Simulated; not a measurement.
# Polymorphs and borrowed structures of SnHg2Te4

SnHg2Te4 was placed in 6 structures, borrowed from other compounds or built from prototypes, and relaxed with PBEsol and then r2SCAN+rVV10, symmetry kept. Energies are static, from a final single point; gaps are the least over its mesh and special points. Computed values alone, no measurements; non-magnetic cells, some hypothetical.

```json
{"start": "SrAl2Te4 type (No. 97)", "ends in": "I422", "volume (Å³/atom)": "30.82", "energy, r2SCAN+rVV10 (meV/atom)": "203", "gap, r2SCAN+rVV10 (eV)": "metal", "shaken (PBEsol)": "falls 88 meV"}
{"start": "CdIn2Se4 type (No. 111)", "ends in": "P-42m", "volume (Å³/atom)": "35.08", "energy, r2SCAN+rVV10 (meV/atom)": "4", "gap, r2SCAN+rVV10 (eV)": "0.39", "shaken (PBEsol)": "returns (7 atoms)"}
{"start": "ZnIn2Se4 type (No. 121)", "ends in": "I-42m", "volume (Å³/atom)": "35.21", "energy, r2SCAN+rVV10 (meV/atom)": "0", "gap, r2SCAN+rVV10 (eV)": "0.54", "shaken (PBEsol)": "returns (7 atoms)"}
{"start": "ScTi2Ga4 type (No. 139)", "ends in": "I4/mmm", "volume (Å³/atom)": "30.56", "energy, r2SCAN+rVV10 (meV/atom)": "365", "gap, r2SCAN+rVV10 (eV)": "metal", "shaken (PBEsol)": "falls 204 meV"}
{"start": "MgIn2Se4 type (No. 166)", "ends in": "R-3m", "volume (Å³/atom)": "34.32", "energy, r2SCAN+rVV10 (meV/atom)": "114", "gap, r2SCAN+rVV10 (eV)": "metal", "shaken (PBEsol)": "returns (7 atoms)"}
{"start": "CaY2Te4 type (No. 10)", "ends in": "P2/m", "volume (Å³/atom)": "30.17", "energy, r2SCAN+rVV10 (meV/atom)": "115", "gap, r2SCAN+rVV10 (eV)": "metal", "shaken (PBEsol)": "falls 12 meV"}
```
Energies count from the lowest cell; the last column tells what a randomly displaced small cell does when relaxed without symmetry, which tests only the distortions that fit it.

The two lowest cells, from ZnIn2Se4 type (No. 121) and CdIn2Se4 type (No. 111), differ by 4 meV an atom, too little for a functional to decide. Other structures, not tried here, could lie lower.

The cells shaken are PBEsol's, whose volumes can differ from those tabled by ten per cent. The falls are PBEsol's, in meV an atom on the shaken cell's own mesh; a cell that falls isn't a minimum, and its place in the table may change once it distorts.

The cells in order of energy (the first three):
- ZnIn2Se4 type (No. 121): I-42m, 35.21 Å³ an atom. Sn is surrounded by 4 Te at 2.78 Å; Hg is surrounded by 4 Te at 2.83 Å; Te is surrounded by 1 Sn at 2.78 Å and 2 Hg at 2.83 Å.
- CdIn2Se4 type (No. 111): P-42m, 35.08 Å³ an atom. Sn is surrounded by 4 Te at 2.78 Å; Hg is surrounded by 4 Te at 2.83 Å; Te is surrounded by 1 Sn at 2.78 Å and 2 Hg at 2.83 Å.
- MgIn2Se4 type (No. 166): R-3m, 34.32 Å³ an atom. Sn is surrounded by 6 Te at 3.02 Å; Hg is surrounded by 4 Te at 2.77–2.89 Å; Te is surrounded by 3 Hg at 2.77 Å; Te is surrounded by 1 Hg at 2.89 Å and 3 Sn at 3.02 Å.

The lowest symmetric cell:
```yaml
crystal:
  lattice:
    - [-3.17052, 3.17052, 6.12971]
    - [3.17052, -3.17052, 6.12971]
    - [3.17052, 3.17052, -6.12971]
  atoms:
    - { symbol: Sn, position: [0.50000, 0.50000, 0.00000] }
    - { symbol: Hg, position: [0.75000, 0.25000, 0.50000] }
    - { symbol: Hg, position: [0.25000, 0.75000, 0.50000] }
    - { symbol: Te, position: [0.11857, 0.66068, 0.00000] }
    - { symbol: Te, position: [0.33932, 0.33932, 0.45789] }
    - { symbol: Te, position: [0.66068, 0.11857, 0.00000] }
    - { symbol: Te, position: [0.88143, 0.88143, 0.54211] }
```

Spin-orbit coupling is left out; in compounds of Pb, Bi, Tl or Hg it can lower a gap by up to about 1 eV, split its edges or invert the bands.

Wall times with 7 atoms in the input: r2SCAN+rVV10 single point (6 runs), 16 to 47 s each; PBEsol relaxation (12 runs), 31 s to 4.8 min each; r2SCAN+rVV10 relaxation (6 runs), 73 s to 3.2 min each. They ran on 4 threads of various Arm Neoverse and Intel Xeon processors. Launch command: `dft run input.yaml --threads 4 --pin off --max-ram 4608MiB --backend cpu --events-out ev --progress --plain --runs-dir out`. Each time covers all that its run computed. The hosts were shared, and the program was a development build.
